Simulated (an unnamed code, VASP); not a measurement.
**AlN in two plane-wave programs**

One calculation is typed for both programs; each brings its own data sets. How far apart do they land? The cell is taken from a series of runs on this material, whose earlier steps may have relaxed, scaled, displaced or heated it; both programs get it as it stands.

Method: plane waves, with VASP 6.6.1 beside it; HSE06, in the unnamed code.

## Step 1: Set-up

Symmetry: I-4m2, No. 119, tetragonal system. Conventional cell: a = 3.188 Å, b = 3.188 Å, c = 4.220 Å, α = 90.00°, β = 90.00°, γ = 90.00°. Nearest to Al lie 4 N at 1.91 Å. Nearest to N lie 4 Al at 1.91 Å. Farther neighbours and most contacts between anions are not listed.

## Step 2: VASP: single point, HSE06

With cell and atoms fixed, the geometry can't cause a difference; cores, projectors, grids and the points listed under the comparison can.

Lines of VASP's logs that name or quote its potential files are left out.

The run reads the wave functions of an earlier VASP run, which isn't shown here.

The input, INCAR:

```
SYSTEM = AlN
PREC = Accurate
ENCUT = 520
EDIFF = 1E-06
NELM = 100
ISMEAR = -1
SIGMA = 0.02
LREAL = .FALSE.
ALGO = Normal
LHFCALC = .TRUE.
AEXX = 0.25
GGA = PE
HFSCREEN = 0.208
LASPH = .TRUE.
NBANDS = 14
PRECFOCK = Fast
LORBIT = 11
LWAVE = .FALSE.
LCHARG = .FALSE.
KPAR = 8
ISIF = 2
```

The input, POSCAR:

```
AlN
1.0
    3.1880539400      0.0000000000      0.0000000000
    0.0000000000      3.1880539400      0.0000000000
    0.0000000000      0.0000000000      4.2202383822
Al N
2 2
Direct
    0.0000000000      0.0000000000      0.0000000000
    0.5000000000      0.5000000000      0.5000000000
    0.5000000000      0.0000000000      0.7500000000
    0.0000000000      0.5000000000      0.2500000000
```

The input, KPOINTS:

```
Automatic mesh
0
Gamma
6 6 4
0 0 0
```

The projector-augmented-wave data sets are Al and N (PBE family, release 64).

Launch:

```bash
> mpirun -np 8 vasp_std
```

Numbers of over 12 decimals in the logs are rounded to 6 here.

What it wrote:

```text
[banner, memory and clock lines left out]
running    8 mpi-ranks, on    1 nodes
 distrk:  each k-point on    1 cores,    8 groups
 distr:  one band on    1 cores,    1 groups

 POSCAR found type information on POSCAR AlN
 POSCAR found :  2 types and       4 ions
|                                                                             |
|           W    W    AA    RRRRR   N    N  II  N    N   GGGG   !!!           |
|           W    W   A  A   R    R  NN   N  II  NN   N  G    G  !!!           |
|           W    W  A    A  R    R  N N  N  II  N N  N  G       !!!           |
|           W WW W  AAAAAA  RRRRR   N  N N  II  N  N N  G  GGG   !            |
|           WW  WW  A    A  R   R   N   NN  II  N   NN  G    G                |
|           W    W  A    A  R    R  N    N  II  N    N   GGGG   !!!           |
|                                                                             |
|     For optimal performance we recommend to set                             |
|       NCORE = 2 up to number-of-cores-per-socket                            |
|     NCORE specifies how many cores store one orbital (NPAR=cpu/NCORE).      |
|     This setting can greatly improve the performance of VASP for DFT.       |
|     The default, NCORE=1 might be grossly inefficient on modern             |
|     multi-core architectures or massively parallel machines. Do your        |
|     Unfortunately you need to use the default for GW and RPA                |
|     calculations (for HF NCORE is supported but not extensively tested      |
|     yet).                                                                   |
|                                                                             |

 LDA part: xc-table for (Slater+PW92), standard interpolation
 found WAVECAR, reading the header
 POSCAR, INCAR and KPOINTS ok, starting setup
 FFT: planning ... GRIDC
 FFT: planning ... GRID_SOFT
 FFT: planning ... GRID
 reading WAVECAR
 the WAVECAR file was read successfully
 initial charge from wavefunction
 entering main loop
       N       E                     dE             d eps       ncg     rms          rms(c)
DAV:   1    -0.347109583769E+02   -0.34711E+02   -0.92187E-01  1218   0.674E+00    0.123E+01
DAV:   2    -0.347169688314E+02   -0.60105E-02   -0.14630E-02  1026   0.962E-01    0.806E+00
DAV:   3    -0.347156615490E+02    0.13073E-02   -0.39051E-04  1064   0.180E-01    0.484E+00
DAV:   4    -0.347151871259E+02    0.47442E-03   -0.14370E-04  1056   0.895E-02    0.285E+00
DAV:   5    -0.347150394476E+02    0.14768E-03   -0.39432E-05  1056   0.496E-02    0.165E+00
DAV:   6    -0.347149875726E+02    0.51875E-04   -0.12107E-05  1170   0.307E-02    0.948E-01
DAV:   7    -0.347149703466E+02    0.17226E-04   -0.46398E-06  1038   0.197E-02    0.546E-01
DAV:   8    -0.347149651834E+02    0.51631E-05   -0.12901E-06   648   0.111E-02    0.321E-01
DAV:   9    -0.347149635331E+02    0.16504E-05   -0.74554E-07   516   0.819E-03    0.184E-01
DAV:  10    -0.347149632043E+02    0.32875E-06   -0.23907E-07   480   0.445E-03
   1 F= -.34714963E+02 E0= -.34714963E+02  d E =-.105130E-11
```

Parts of OUTCAR (step 2):

```text
ion  position               nearest neighbor table
   1  0.000  0.000  0.000-   3 1.91   4 1.91   4 1.91   3 1.91   2 3.09   2 3.09   2 3.09   2 3.09
                             2 3.09   2 3.09   2 3.09   2 3.09
   2  0.500  0.500  0.500-   3 1.91   4 1.91   3 1.91   4 1.91   1 3.09   1 3.09   1 3.09   1 3.09
                             1 3.09   1 3.09   1 3.09   1 3.09
   3  0.500  0.000  0.750-   1 1.91   2 1.91   2 1.91   1 1.91
   4  0.000  0.500  0.250-   1 1.91   2 1.91   1 1.91   2 1.91

  LATTYP: Found a simple tetragonal cell.
 ALAT       =     3.1880539400
 C/A-ratio  =     1.3237663043

 Subroutine GETGRP returns: Found  8 space group operations
 (whereof  8 operations were pure point group operations)

The static configuration has the point symmetry D_2d.

 Found     30 irreducible k-points:

   k-points           NKPTS =     30   k-points in BZ     NKDIM =    144   number of bands    NBANDS=     14

   dimension x,y,z NGX =    24 NGY =   24 NGZ =   32
   dimension x,y,z NGXF=    48 NGYF=   48 NGZF=   64

   ENCUT  =  520.0 eV  38.22 Ry    6.18 a.u.   5.93  5.93  7.85*2*pi/ulx,y,z

   NELECT =      16.0000    total number of electrons

 k-points in reciprocal lattice and weights: Automatic mesh
   0.00000000  0.00000000  0.00000000       0.007
   0.16666667  0.00000000  0.00000000       0.028
   0.33333333  0.00000000  0.00000000       0.028
   0.50000000  0.00000000  0.00000000       0.014
   0.16666667  0.16666667  0.00000000       0.028
   0.33333333  0.16666667  0.00000000       0.056
   0.50000000  0.16666667  0.00000000       0.028
   0.33333333  0.33333333  0.00000000       0.028
   0.50000000  0.33333333  0.00000000       0.028
[...]
0.50000000  0.33333333  0.50000000       0.028
   0.50000000  0.50000000  0.50000000       0.007

  exchange ACFDT corr.  =         0.00000000  see jH, gK, PRB 81, 115126

 average (electrostatic) potential at core
       1 -68.0881       2 -68.0881       3 -55.2255       4 -55.2255

 E-fermi :   5.4235

 k-point     1 :       0.0000    0.0000    0.0000
  band No.  band energies     occupation
    ...
      4       2.5085      2.00000
      5       2.5085      2.00000
      6       4.7242      2.00000
      7       4.7242      2.00000
      8       4.9724      2.00000
      9       9.1640      0.00000
     10      10.0517      0.00000
     11      13.9761      0.00000
     12      18.6924      0.00000
     13      18.7777      0.00000
    ...

 k-point     2 :       0.1667    0.0000    0.0000
  band No.  band energies     occupation
    ...
      4       1.5640      2.00000
      5       2.7121      2.00000
      6       3.5128      2.00000
      7       4.6466      2.00000
      8       4.6760      2.00000
      9      10.0997      0.00000
     10      11.1637      0.00000
     11      14.9265      0.00000
     12      18.1958      0.00000
     13      18.8206      0.00000
    ...

 k-point     3 :       0.3333    0.0000    0.0000
  band No.  band energies     occupation
    ...
      4       1.2172      2.00000
      5       1.5821      2.00000
      6       3.2546      2.00000
      7       3.7174      2.00000
      8       4.4446      2.00000
      9      11.8060      0.00000
     10      12.9756      0.00000
     11      15.9613      0.00000
     12      16.5175      0.00000
     13      18.1681      0.00000
    ...

  Total       -2.4998115     -2.4998115     -0.3737204      0.0000000     -0.0000000      0.0000000
  in kB      -93.3747696    -93.3747696    -13.9594746      0.0000000     -0.0000000      0.0000000
  external PRESSURE =     -66.9030046 kB  Pullay stress =       0.0000000 kB

  energy-cutoff  :      520.00
  volume of cell :       42.89
      direct lattice vectors                 reciprocal lattice vectors
     3.188053940  0.000000000  0.000000000     0.313670979  0.000000000  0.000000000
     0.000000000  3.188053940  0.000000000     0.000000000  0.313670979  0.000000000
     0.000000000  0.000000000  4.220238382     0.000000000  0.000000000  0.236953439

 POSITION                                       TOTAL-FORCE (eV/Angst)
 -----------------------------------------------------------------------------------
      0.00000      0.00000      0.00000        -0.000000     -0.000000     -0.000000
      1.59403      1.59403      2.11012        -0.000000     -0.000000     -0.000000
      1.59403      0.00000      3.16518         0.000000      0.000000      0.000000
      0.00000      1.59403      1.05506         0.000000      0.000000      0.000000
 -----------------------------------------------------------------------------------
    total drift:                                0.000003      0.000090      0.000002

  FREE ENERGIE OF THE ION-ELECTRON SYSTEM (eV)
  ---------------------------------------------------
  free  energy   TOTEN  =       -34.7149632043 eV

  energy  without entropy=      -34.7149632043  energy(sigma->0) =      -34.71496320

 total charge
# of ion       s       p       d       tot
------------------------------------------
    1        0.417   0.444   0.000   0.861
    2        0.417   0.444   0.000   0.861
    3        1.221   2.625   0.000   3.846
    4        1.221   2.625   0.000   3.846
--------------------------------------------------
tot          3.275   6.139   0.000   9.414

[... 3 further parts left out ...]
```

The run ends at a pressure of -6.69 GPa.

(Continued in part 2 of 2.)

[Lines on the potential files, build, host, timing and source positions are cut from VASP's logs without a mark.]

[Logs are printed without paths, hosts, clocks, repeated set-up lines and the standing remarks that a program may print on its own settings, such as how far it seeks lower states.]

[Hosts, paths, dates, database ids (printed as entryN), source tags and the programs' standing remarks are cut or masked in the printed files.]

[VASP runs that did not converge can be left out without a line of their own.]
